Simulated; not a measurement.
TiP: convergence with ecutrho ratio

TiP:

```xyz
2
Lattice="0.0000 2.7753 2.7753 2.7753 0.0000 2.7753 2.7753 2.7753 0.0000" Properties=species:S:1:pos:R:3 pbc="T T T"
Ti    2.7956    2.7787    2.8347
P     1.4165    1.4148    1.3623
```

The cell was built by a generator and needn't be a form met in nature.

The cell isn't the ideal one: atoms moved at random, drawn with an rms of 0.05 Å.

- Program: an electronic-structure code
- Task: convergence study
- Functional: PBE
- Potentials or basis: NC
- Cutoff: 1155 eV
- Density cutoff: 4620 eV
- k mesh: 6 × 6 × 6
- Occupations: fermi-dirac, width 0.05 eV
- Spin: no spin polarisation
- Hubbard terms: Ti d U = 6 eV

These are the settings of the first run; the series varies ecutrho ratio, with any setting tied to it.

Hardware: 2 threads of Arm Neoverse V2, on a shared host.

| ecutrho ratio | energy less the tightest run, at zero smearing (meV/atom) | SCF cycles | CPU time (s) | peak memory (GiB) |
| --- | --- | --- | --- | --- |
| 4 | 0.00 | 45 | 250 | 0.78 |
| 5 | 0.00 | 44 | 250 | 0.79 |
| 6 | 0.00 | 42 | 210 | 0.81 |
| 8 | 0.00 | 43 | 230 | 0.87 |
| 10 | 0.00 | 43 | 250 | 0.92 |
| 12 | 0.00 | 44 | 300 | 0.99 |

Against the tightest run, the energy stays within 1 meV/atom from 4 on. The tightest run that finished is the yardstick and may itself not be fully converged.

Caveat, for the tightest run too: U without spin polarisation on a metal has little footing; the U is typed as a test and isn't derived for this compound.
